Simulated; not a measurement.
Notes on CaSi2O5

```
CELL_PARAMETERS angstrom
3.18744 4.40350 0.00000
3.34885 -4.40350 0.00000
3.84262 0.16740 -6.33023
ATOMIC_POSITIONS crystal
O 0.82400 0.18200 0.74900
O 0.17600 0.81800 0.25100
Ca 0.10630 0.94510 0.73360
Ca 0.89370 0.05490 0.26640
Si 0.50000 0.00000 0.00000
O 0.19400 0.30200 0.38500
O 0.80600 0.69800 0.61500
Si 0.00000 0.50000 0.50000
O 0.31600 0.66600 0.56600
O 0.68400 0.33400 0.43400
O 0.32300 0.71700 0.92100
O 0.67700 0.28300 0.07900
O 0.70700 0.79500 0.09400
O 0.29300 0.20500 0.90600
Si 0.43270 0.56170 0.75630
Si 0.56730 0.43830 0.24370
```

Single point with PBE, no spin polarisation. Cutoff 420 eV, PAW datasets, 4×4×3 (shifted by 0, 0.5, 0.5 steps) k mesh, fermi-dirac filling (width 0.1 eV).

Q: What does the stress say?

A: The pressure is -19.5 GPa (compression positive), so with the atoms held at these fractions the cell would first shrink; the forces are large, so a full relaxation may end otherwise. The principal stresses -21.9, -20.7, -15.8 GPa differ, so its shape would change too.

Q: What is the formation energy?

A: -2.72 eV an atom against the elements' usual phases (free molecules for gases, crystals otherwise, with no correction for O₂ or N₂), so it is bound against them; other compounds may still compete. Relaxing would lower it.

Q: Which orbitals make up the band edges?

A: Within 0.7 eV of the edges, the states project mainly on O p (96 %) below the gap and on Si s (38 %), O s (24 %) and O p (18 %) above it.

Q: Metal or insulator? Give the gap.

A: The gap on the k mesh is 3.77 eV; the mesh may miss the band edges, so the true gap of this level can be smaller.

Origin: a known structure type with other elements, at an estimated volume, so it need not be a known compound. Caveats: an odd or shifted mesh can miss the band edges, so this level's true gap may be smaller; atoms or cell far from equilibrium.

The run behind this (16 atoms in its input) took 30 s (wall time) on one thread (processor not recorded). The program was a development build.
